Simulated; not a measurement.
Cu Kα1 powder pattern (kinematic, no thermal factors).
```json
{"2θ (°)": "17.93", "relative intensity": "38"}
{"2θ (°)": "20.58", "relative intensity": "100"}
{"2θ (°)": "27.42", "relative intensity": "88"}
{"2θ (°)": "36.05", "relative intensity": "94"}
{"2θ (°)": "40.54", "relative intensity": "28"}
{"2θ (°)": "41.87", "relative intensity": "16"}
{"2θ (°)": "42.10", "relative intensity": "91"}
{"2θ (°)": "45.88", "relative intensity": "21"}
{"2θ (°)": "55.73", "relative intensity": "2"}
{"2θ (°)": "56.41", "relative intensity": "13"}
{"2θ (°)": "56.60", "relative intensity": "38"}
{"2θ (°)": "59.69", "relative intensity": "19"}
{"2θ (°)": "60.05", "relative intensity": "9"}
{"2θ (°)": "64.81", "relative intensity": "17"}
{"2θ (°)": "67.85", "relative intensity": "6"}
{"2θ (°)": "68.18", "relative intensity": "7"}
{"2θ (°)": "68.96", "relative intensity": "41"}
{"2θ (°)": "72.07", "relative intensity": "5"}
{"2θ (°)": "76.46", "relative intensity": "10"}
{"2θ (°)": "77.09", "relative intensity": "3"}
{"2θ (°)": "79.31", "relative intensity": "4"}
{"2θ (°)": "80.20", "relative intensity": "5"}
{"2θ (°)": "80.82", "relative intensity": "4"}
{"2θ (°)": "83.01", "relative intensity": "8"}
{"2θ (°)": "83.32", "relative intensity": "7"}
{"2θ (°)": "88.17", "relative intensity": "15"}
```

The pattern is computed from a structure relaxed with DFT PBE, scalar-relativistic, plane waves, PAW. No spin polarisation. Its elements are Ge, La.

Give the structure.

LaGe2.
Space group P-6m2 (No. 187). a = 4.979 Å, b = 4.979 Å, c = 4.944 Å, α = 90.00°, β = 90.00°, γ = 120.00°
```tsv
atom	site	symmetry	x	y	z
La	1b	-6m2	0.0000	0.0000	0.5000
Ge	2i	3m.	0.6667	0.3333	0.7534
```

A pattern alone doesn't exclude other cells with like lines; this is the one computed.

It was reached by relaxing an invented guess, and it needn't be the stable form of this composition.

Wall time of the runs with 3 atoms in the input, where recorded: PBE single point, 1.8 min; PBE cell relaxation, 5 min. They ran on one thread of Arm Neoverse V2. Launch command: `dft run input.yaml --threads 1 --pin off --max-ram 2560MiB --backend cpu --events-out ev --progress --plain --runs-dir out`. Each time covers all that its run computed. The hosts were shared, so the times are rough. The program was a development build.
